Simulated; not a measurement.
A trial cell of CuSbSe4, before relaxation:

```
CELL_PARAMETERS angstrom
2.70313 1.56065 6.10795
-2.70313 1.56065 6.10795
0.00000 -3.12131 6.10795
ATOMIC_POSITIONS crystal
Cu 0.50000 0.50000 0.50000
Sb 0.00000 0.00000 0.00000
Se 0.35755 0.35755 0.35755
Se 0.64245 0.64245 0.64245
Se 0.76664 0.76664 0.76664
Se 0.23336 0.23336 0.23336
```

Method: DFT PBE, scalar-relativistic, plane waves, PAW. Cutoff 420 eV, Gaussian smearing, Γ-centred meshes. Cell and atoms relax first on a coarse mesh, the cell is then made exact in the group found at 0.06 to 0.08 Å, and last on a converged mesh; the steps can't lower the symmetry of their start. Collinear spin, starting moments Cu 1.0 μB; the moments died out early, so the last step has no spin.

A guess keeps its type if space group and coordination stay and the shape of the cell changes little (axis ratios within about 15 %, angles within 6°); the volume may change.

Question: Does it keep its structure type, or change into something else?

Answer: It doesn't keep its type. The symmetry stays R-3m (No. 166). The volume per atom shrinks by 9.0 %, from 25.8 to 23.5 Å³. The shortest distance goes from 2.28 Å (Se–Se) to 2.52 Å (Cu–Se). The ratio c/a of the conventional cell changes by a factor of 1.48. Counting neighbours within 15 % of an atom's shortest distance, the start has Cu 2, Sb 12, Se 1/2 and the end Cu 8, Sb 6, Se 1/6. In detail, at the end Cu has 2 Se at 2.52 Å and 6 Se at 2.68 Å; Sb has 6 Se at 2.97 Å and 2 Se at 3.50 Å; Se on its first site is surrounded by 1 Cu at 2.52 Å and 3 Sb at 2.97 Å; 1 more site not described.

```
Cu Sb Se
1.0
     2.29796    1.32673    7.69442
    -2.29796    1.32673    7.69442
     0.00000   -2.65346    7.69442
Cu Sb Se
1 1 4
Cartesian
  0.0000 0.0000 11.5416
  0.0000 0.0000 0.0000
  0.0000 0.0000 9.0206
  0.0000 0.0000 14.0626
  0.0000 0.0000 19.5834
  0.0000 0.0000 3.4999
```

The zero of energy is the elements' standard structures at the same level; no fitted shifts are applied.

Question: At what energy does it end?

Answer: +0.08 eV/atom. The separate elements lie lower, so it is unstable against them.

The last run used a 12×12×12 mesh for its 6-atom cell and Gaussian smearing of 0.10 eV. Spin–orbit coupling, which can matter for Sb, is left out. No Hubbard U is applied to the 3d shell of Cu. The reference form of Se is held partly by dispersion forces, which this level lacks. A structure relaxed within its symmetry needn't be a true minimum. Another cell of the same search, in P2/m, lies 88 meV/atom lower, so this cell isn't the stable form at this level.

In counts of neighbours, a slash parts the counts of unlike sites.

Cost: 4 of the runs behind this (PBE cell relaxation; inputs of 6 atoms) took 2.4 to 7.1 min of wall time each, on 1 to 4 threads of Arm Neoverse V1. Launch command of the longest: `dft run input.yaml --threads 1 --pin off --max-ram 2560MiB --backend cpu --events-out ev --progress --plain --runs-dir out`. The hosts were shared with other jobs. The program was a development build.
